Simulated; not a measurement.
This run works on a generated trial structure, not on a known crystal.

Input and command of a plane-wave DFT calculation:

```yaml
crystal:
  lattice:
    - [-2.5242752964, 2.5242752964, 1.4026324682]
    - [2.5242752964, -2.5242752964, 1.4026324682]
    - [2.5242752964, 2.5242752964, -1.4026324682]
  atoms:
    - { symbol: Er, position: [0.0, 0.0, 0.0] }
    - { symbol: C, position: [0.75, 0.25, 0.5] }
    - { symbol: C, position: [0.25, 0.75, 0.5] }
basis:
  ecutwfc: 770
kpoints:
  mp_grid: { grid: [18, 18, 18] }
hamiltonian:
  xc: pbe
  pseudopotentials:
    kind: paw
    paw: { Er: "pseudopotentials/pbe/nc/lanthanide_3plus/Er.nc.paw" }
scf:
  occupations: { method: gaussian, width: 0.1 }
output:
  forces: true
  stress: true
  eigenvalues: true
  write_density: true
  write_potential: true
  elf: true
  volumetric_format: npy
relax:
  adjacent_minimum: "off"
  f_tol: 0.01
  max_steps: 80
  cell: { stress_tol: 0.05 }
```

```bash
dft run input.yaml --threads 1 --pin off --max-ram 2560MiB --backend cpu --events-out ev --progress --plain --runs-dir out
```

Processor: Arm Neoverse V2, 1 thread, on a host shared with other jobs.

Q: How long does it run, and how much memory does it take?

A: About 2.2 min, peak memory 0.76 GiB. It solves 14 bands at 480 k points (after reduction by symmetry) with about 1739 plane waves (on the last cell), in 22 SCF iterations over 4 ionic steps.

With its 4f electrons in the core of a norm-conserving potential, the lanthanide is trivalent by construction, without f bands, f moments or other valences.
